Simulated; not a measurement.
input.yaml

```yaml
crystal:
  lattice:
    - [3.7114409228, 0.0, 0.0]
    - [-1.8557204614, 3.2142021238, 0.0]
    - [0.0, 0.0, 12.034482924]
  atoms:
    - { symbol: Na, position: [0.0, 1.0, 0.0] }
    - { symbol: Na, position: [0.0, 1.0, 0.5] }
    - { symbol: Na, position: [0.3333333333, 0.6666666667, 0.25] }
    - { symbol: Na, position: [0.6666666667, 0.3333333333, 0.75] }
hamiltonian:
  xc: blyp
  pseudopotentials:
    kind: paw
    paw:
      Na: "pseudopotentials/Na.paw"
basis:
  ecutwfc: 420
  fft_grid_basis: typed
kpoints:
  mp_grid: { grid: [13, 13, 4], shift: [0, 0, 0] }
magnetization:
  spin_polarized: false
scf:
  occupations: { method: fermi_dirac, width: 0.1 }
output:
  stress: true
```

and its output:

```
Engine: dft, aarch64-unknown-linux-gnu
Pseudopotentials: kind: paw
Pseudopotential: Na, paw, valence charge 9, recommended cutoff 420 eV (normal) 
Functional definition: BLYP
  parameter beta = 0.0042
  parameter a = 0.04918
  parameter b = 0.132
  parameter c = 0.2533
  parameter d = 0.349
  exchange = b88_x(beta = beta)
  correlation = lyp_c(a = a, b = b, c = c, d = d)
Crystal: 4 atoms, lattice volume = 143.563 Å³
Basis set: ecut = 420 eV, 2813 PW (Γ), exchange–correlation on 50×50×162 points (8 copies of the dense FFT grid, shifted against one another)
Bands: 22, of which v1, the nominal top of the filled ones, is band 18 counted from 1 (17 counted from 0)
Symmetry: 24 space group operations
Space group: P63/mmc (ITA 194), of the structure as read, at distance tolerance 5.2e-5 Å
k-points: 63 of 676
Non-local potential: Na, projectors of the file, l = 0: 3, l = 1: 2, l = 2: 1
PAW form: soft (Blöchl's): semilocal exchange-correlation on the pseudo side does not see the compensation charge
PAW frozen core: Na, regenerated for the run's functional, and the local potential with it (the file was generated under x = pbe(κ = 0.804, μ = 0.2195149727645171), c = pbe(β = 0.06672455060314922))
PAW one-centre angular grid: Na, 110 points (default); XC on 96 Gauss nodes
Initial density: superposition of atomic densities (neutral atoms: chi_scale 0, normalization atom), corrected by the library's trained network
Initial wavefunctions: pseudopotential atomic-orbital guess
Functional: x = b88, c = lyp
SCF iter   1: F=—  HF=-5957.463995 eV  |F-HF|=—  |Δ(HF+E_count)|=         —  Δρ=1.04e-3  dr2=1.71e-3  ethr=1.77e-3  ⟨swp⟩=4.6  Hψ=5547  notcnv=0
SCF iter   2: F=—  HF=-5957.463713 eV  |F-HF|=—  |Δ(HF+E_count)|=   2.82e-4  Δρ=8.20e-4  dr2=1.05e-3  ethr=4.74e-6  ⟨swp⟩=2.0  Hψ=3049  notcnv=0
SCF iter   3: F=—  HF=-5957.465017 eV  |F-HF|=—  |Δ(HF+E_count)|=   1.30e-3  Δρ=4.45e-4  dr2=3.21e-4  ethr=2.93e-6  ⟨swp⟩=2.7  Hψ=2637  notcnv=0
SCF iter   4: F=—  HF=-5957.465259 eV  |F-HF|=—  |Δ(HF+E_count)|=   2.42e-4  Δρ=2.81e-4  dr2=8.84e-5  ethr=8.93e-7  ⟨swp⟩=3.0  Hψ=2351  notcnv=0
SCF iter   5: F=—  HF=-5957.465348 eV  |F-HF|=—  |Δ(HF+E_count)|=   8.90e-5  Δρ=1.78e-4  dr2=1.93e-5  ethr=2.46e-7  ⟨swp⟩=2.0  Hψ=2587  notcnv=0
SCF iter   6: F=—  HF=-5957.465337 eV  |F-HF|=—  |Δ(HF+E_count)|=   1.03e-5  Δρ=4.97e-5  dr2=2.11e-6  ethr=5.36e-8  ⟨swp⟩=2.0  Hψ=2537  notcnv=0
SCF iter   7: F=-5957.465338 eV  HF=-5957.465338 eV  |F-HF|=2.93e-8  |Δ(HF+E_count)|=   8.48e-7  Δρ=7.19e-6  dr2=4.64e-8  ethr=2.78e-10  ⟨swp⟩=2.8  Hψ=5513  notcnv=0
SCF 1 converged in 7 iterations: F = -5957.465338 eV  dr2 = 4.64e-8
SCF converged after 7 iterations
Free energy (F): -5957.465338 eV
Harris-Foulkes:  -5957.465338 eV  (|F-HF|=2.93e-8)
Internal energy: -5957.397858 eV  (E = F + TS)
E sigma→0 (E₀):  -5957.431598 eV
Entropy (-TS):   -0.067481 eV (-16.870 meV/atom)
Fermi energy:    2.307330 eV
--- Per-component energies (eV) ---
  E_band       = -955.674790
  E_kinetic    = 480.282423
  E_local      = -5726.504360  (includes V_loc(G=0)·N_el)
  E_nonlocal   = 453.420086
  E_hartree    = 2095.908544
  E_xc         = -151.193613
  E_vxc        = -194.603001  (∫ρ·V_xc dr)
  E_paw        = -1066.800949  (= ΣΔE_a)
  E_vpaw       = -160.080651  (= ΣTr[D̂ρ^β])
  E_aug_tail   = -0.000084  (compensation charges beyond the density's cutoff)
  E_ewald      = -2042.519918
  E_core_change = 0.010013  (= ΣΔE_core)
  E_smearing   = -0.067481  (= −TS)
  E_closure    = -0.000000  (closes the sum)
  Σ components = -5957.465338   (vs F -5957.465338, Δ=0.00e0)
--- Stress (GPa, compression-positive) ---
        0.317914       0.000000       0.000000
       -0.000000       0.317914       0.000000
        0.000000       0.000000       0.365696
  P = ⅓ Tr σ = 0.3338 GPa (3.338 kbar)
```

Cost: the BLYP equation of state behind this (4 atoms in its input) took 5.4 s of wall time on 2 threads (processor not recorded). The program was a development build.
